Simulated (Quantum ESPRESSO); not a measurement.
Wanted: the native input for a Quantum ESPRESSO 7.5 run.

* Task: relaxation of the atoms
* Functional: PBE
* Potentials or basis: GBRV 1.5 PBE
* Cutoff: 612 eV
* Density cutoff: 4898 eV
* k mesh: 6 × 6 × 1
* Occupations: fermi-dirac, width 0.05 eV
* Spin: no spin polarisation
* Mixing beta: 0.5
* Most SCF iterations: 120
* SCF threshold: 3.4e-09 Ry
* Most ionic steps: 40
* Forc conv thr: 0.0004 Ry/bohr
* Etot conv thr: 1e-05 Ry
* Ion dynamics: bfgs

Sr4Ti3O10, a slab with vacuum:

```
CELL_PARAMETERS angstrom
3.90500 0.00000 0.00000
0.00000 3.90500 0.00000
0.00000 0.00000 23.71500
ATOMIC_POSITIONS crystal
Sr 0.00000 0.00000 0.25300
O 0.50000 0.50000 0.25300
Ti 0.50000 0.50000 0.33534
O 0.50000 0.00000 0.33534
O 0.00000 0.50000 0.33534
Sr 0.00000 0.00000 0.41767
O 0.50000 0.50000 0.41767
Ti 0.50000 0.50000 0.50000
O 0.50000 0.00000 0.50000
O 0.00000 0.50000 0.50000
Sr 0.00000 0.00000 0.58233
O 0.50000 0.50000 0.58233
Ti 0.50000 0.50000 0.66466
O 0.50000 0.00000 0.66466
O 0.00000 0.50000 0.66466
Sr 0.00000 0.00000 0.74700
O 0.50000 0.50000 0.74700
```

The input as run:

pw.in

```
&CONTROL
  calculation = 'relax'
  prefix = 'pwscf'
  outdir = './tmp'
  pseudo_dir = './pseudo'
  tprnfor = .true.
  disk_io = 'low'
  nstep = 40
  forc_conv_thr = 0.0004
  etot_conv_thr = 1d-05
/
&SYSTEM
  ibrav = 0
  nat = 17
  ntyp = 3
  ecutwfc = 45
  ecutrho = 360
  nbnd = 86
  occupations = 'smearing'
  smearing = 'fd'
  degauss = 0.00367493
/
&ELECTRONS
  conv_thr = 3.4d-09
  electron_maxstep = 120
  mixing_beta = 0.5
/
&IONS
  ion_dynamics = 'bfgs'
/
ATOMIC_SPECIES
Sr    87.6200 sr_pbe_v1.uspp.F.UPF
O     15.9990 o_pbe_v1.2.uspp.F.UPF
Ti    47.8670 ti_pbe_v1.4.uspp.F.UPF
CELL_PARAMETERS angstrom
   3.9050000000    0.0000000000    0.0000000000
   0.0000000000    3.9050000000    0.0000000000
   0.0000000000    0.0000000000   23.7150000000
ATOMIC_POSITIONS crystal
Sr     0.0000000000    0.0000000000    0.2530044276
O      0.5000000000    0.5000000000    0.2530044276
Ti     0.5000000000    0.5000000000    0.3353362851
O      0.5000000000    0.0000000000    0.3353362851
O      0.0000000000    0.5000000000    0.3353362851
Sr     0.0000000000    0.0000000000    0.4176681425
O      0.5000000000    0.5000000000    0.4176681425
Ti     0.5000000000    0.5000000000    0.5000000000
O      0.5000000000    0.0000000000    0.5000000000
O      0.0000000000    0.5000000000    0.5000000000
Sr     0.0000000000    0.0000000000    0.5823318575
O      0.5000000000    0.5000000000    0.5823318575
Ti     0.5000000000    0.5000000000    0.6646637149
O      0.5000000000    0.0000000000    0.6646637149
O      0.0000000000    0.5000000000    0.6646637149
Sr     0.0000000000    0.0000000000    0.7469955724
O      0.5000000000    0.5000000000    0.7469955724
K_POINTS automatic
6 6 1 0 0 0
```

Potentials or basis: GBRV 1.5 PBE.

Run with:

```bash
$ OMP_NUM_THREADS=1 mpirun -n 8 pw.x -nk 2 -in pw.in > pw.out
```

It gave:

```yaml
Energy_gained_by_relaxing: 20.5 meV/atom
Ionic_steps: 18
Largest_force_after_relaxing: 0.006 eV/Å
Band_gap_on_the_k_mesh: 1.83 eV, indirect (least direct gap 2.15 eV)
```

Run time: 13 min on 8 MPI ranks on AMD EPYC 7R43 64-Core Processor (Zen 3), on a shared host, peak memory 2.6 GiB a rank.
